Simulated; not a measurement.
A generator proposed this cell of ZnInC6N6.

Space group Fm-3m (No. 225). a = 10.357 Å, b = 10.357 Å, c = 10.357 Å, α = 90.00°, β = 90.00°, γ = 90.00°
| atom | site | symmetry | x | y | z |
| --- | --- | --- | --- | --- | --- |
| Zn | 4b | m-3m | 0.5000 | 0.0000 | 0.0000 |
| In | 4a | m-3m | 0.0000 | 0.0000 | 0.0000 |
| C | 24e | 4m.m | 0.1932 | 0.0000 | 0.0000 |
| N | 24e | 4m.m | 0.3062 | 0.0000 | 0.0000 |

Level of theory: DFT PBE, scalar-relativistic, plane waves, PAW. Cutoff 420 eV; k points 4×4×4 on the computed 14-atom cell (Γ-centred); Gaussian smearing, width 0.10 eV; no spin polarisation.

Energies over the elements count from the elements' standard structures at the same level (N₂ as a molecule), with no fitted energy shifts.

Question: How far from equilibrium is it?

Answer: The pressure is 13.5 GPa (it wants to expand), the largest force is 5.65 eV/Å, and the energy is +0.92 eV/atom against the elements. The shortest distance is 1.17 Å.

Question: Is it a good guess?

Answer: A rough one: relaxing gains about 0.29 eV/atom (the start's value is from the coarse mesh, so the gain is rough) in 12 ionic steps and ends at +0.63 eV/atom on the finer mesh. The symmetry stays Fm-3m (No. 225). The volume per atom grows by 24.5 %, from 19.8 to 24.7 Å³. The shortest distance goes from 1.17 Å (C–N) to 1.16 Å (C–N). Conventional cell: a = 11.143 Å. Around Zn lie 6 N at 2.11 Å; In has 6 C at 2.30 Å; C is surrounded by 1 N at 1.16 Å and 1 In at 2.30 Å; N has 1 C at 1.16 Å and 1 Zn at 2.11 Å.

The last run used a 6×6×6 mesh for its 14-atom cell and Gaussian smearing of 0.10 eV. An odd number of electrons in the primitive cell allows no gap without spin; a larger cell or a magnetic state could open one. The cell is a metal run without spin, though a test with spin on the coarse mesh kept 0.5 μB a cell, so a magnetic state probably lies lower. The reference form of C is held partly by dispersion forces, which this level lacks. The relaxation can't lower the symmetry of the start, and the grade says only how near the guess is to its own end. A structure relaxed within its symmetry needn't be a true minimum.

Wall times with 14 atoms in the input, where recorded: PBE single point (3 runs), 3.2 to 15 s each; PBE cell relaxation (2 runs), 28 to 29 s each. They ran on one thread of AMD EPYC 9R45 (Zen 5). Launch command: `dft run input.yaml --threads 1 --pin off --max-ram 2560MiB --backend cpu --events-out ev --progress --plain --runs-dir out`. Each time covers all that its run computed. The hosts were shared with other jobs. The program was a development build.
